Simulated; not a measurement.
Method: DFT PBE, scalar-relativistic, plane waves, PAW. Settings: cutoff 420 eV, Γ-centred meshes spaced at most about 0.3 Å⁻¹, and about 0.25 Å⁻¹ or finer for metals (2π included), Gaussian smearing. No spin polarisation.

Each guess is relaxed in cell and atoms at zero pressure, on a coarse mesh first where it starts far from rest and then on a converged one. The steps can't lower the symmetry of the start, but it can rise. Energies are static (0 K, no zero-point motion).

Two unrelaxed guesses for InP₂N₃:

A.

```xyz
6
Lattice="2.5976 1.4997 4.3179 -2.5976 1.4997 4.3179 0.0000 -2.9995 4.3179" Properties=species:S:1:pos:R:3 pbc="T T T"
In    0.0000    0.0000    6.4769
P     0.0000    0.0000    1.5938
P     0.0000    0.0000   11.3600
N    -1.2988   -0.7499    4.3179
N     0.0000    1.4997    4.3179
N     1.2988   -0.7499    4.3179
```

B.

```xyz
6
Lattice="5.5826 0.0000 0.0000 -2.7913 4.8346 0.0000 0.0000 0.0000 3.4933" Properties=species:S:1:pos:R:3 pbc="T T T"
In    0.0000    0.0000    0.0000
P     0.0000    3.2231    0.0000
P     2.7913    1.6115    0.0000
N     2.7913    0.0000    1.7466
N     1.3956    2.4173    1.7466
N    -1.3956    2.4173    1.7466
```

**Question.** Do they relax into the same structure? If not, which is lower?

**Answer.** No. B ends lower, by 0.95 eV/atom. A: R-3m at 16.8 Å³/atom → R-3m at 12.9 Å³/atom; B: P6/mmm at 15.7 Å³/atom → P6/mmm at 10.8 Å³/atom. Counting N atoms around In and P (those within 1.25 times the shortest such distance or 1.15 times the sum of covalent radii; the shortest distance is added where it is long for a bond), the end of A has In 6, P 6 from 2.6 Å and the end of B has In 12 from 3.0 Å, P 6. The end of A holds P–P pairs (shortest 2.03 Å); in the end of B the shortest P–P distance is 2.64 Å, near bonding range too. End of A. Conventional cell: a = 4.734 Å, c = 11.950 Å. In is surrounded by 6 N at 2.42 Å and 6 P at 2.90 Å; P has 1 P at 2.03 Å, 6 N at 2.57 Å and 3 In at 2.90 Å; around N lie 4 N at 2.37 Å, 2 In at 2.42 Å and 4 P at 2.57 Å. End of B. Conventional cell: a = 5.333 Å, c = 2.642 Å. In has 2 In at 2.64 Å and 12 N at 2.98 Å; P has 6 N at 2.03 Å; N is surrounded by 4 P at 2.03 Å, 6 N at 2.64–2.67 Å and 4 In at 2.98 Å.

Ends held by symmetry can be saddle points. Neither end is the lowest form computed: that has space group C2/m (No. 12) and lies 0.50 eV/atom below the better end. Even the lowest of the cells shown lies +1.09 eV/atom against the elements. Some structure types and database cells were kept out of the candidates from the start, so a known form may be missing.
